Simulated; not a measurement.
Free-standing sheet of SnSe₂ (a trial structure of the 1H type), relaxed with PBE+D3(BJ):

```yaml
crystal:
  lattice:
    - [3.75304, 0.00000, 0.00000]
    - [-1.87652, 3.25023, 0.00000]
    - [0.00000, 0.00000, 32.00000]
  periodic: [true, true, false]
  atoms:
    - { symbol: Sn, position: [0.00000, 0.00000, 0.50000] }
    - { symbol: Se, position: [0.33333, 0.66667, 0.55387] }
    - { symbol: Se, position: [0.33333, 0.66667, 0.44613] }
```

Level of theory: DFT PBE+D3(BJ), scalar-relativistic, plane waves, PAW. Plane waves to 420 eV, a k mesh through Γ of 12×12×1 on the computed 3-atom cell and Gaussian smearing (0.10 eV); no spin polarisation. The sheet is isolated along c (Coulomb cut-off).

For this level, the band gap on the sampled k points is none (metal or semimetal). The work function is 5.56 eV.

Task: What does r2SCAN give at the same atoms (12×12×1 mesh, 500 eV)?

Result: Band gap on the sampled k points 0.22 eV; least direct gap 0.83 eV; ionisation potential from the Kohn-Sham band edge 5.86 eV; electron affinity from the Kohn-Sham band edge 5.64 eV.

Task: What does HSE06+D3(BJ) give at the same atoms (6×6×1 mesh, 420 eV)?

Result: Band gap on the sampled k points 0.54 eV; least direct gap 1.17 eV; ionisation potential from the Kohn-Sham band edge 6.03 eV; electron affinity from the Kohn-Sham band edge 5.48 eV.

Task: What does PBE+D3(BJ) with spin-orbit coupling give at the same atoms (12×12×1 mesh, 420 eV)?

Result: Band gap on the sampled k points none (metal or semimetal); work function 5.52 eV.

Gaps are read on the k points sampled, so a band crossing between them can be missed.

Cost: 4 runs of about 22 core-minutes in all, on Intel Xeon Processor @ 2.50GHz (Skylake/Cascade Lake), Intel Xeon 6975P-C (Granite Rapids), AMD EPYC 7R13 Processor (Zen 3) (shared hosts).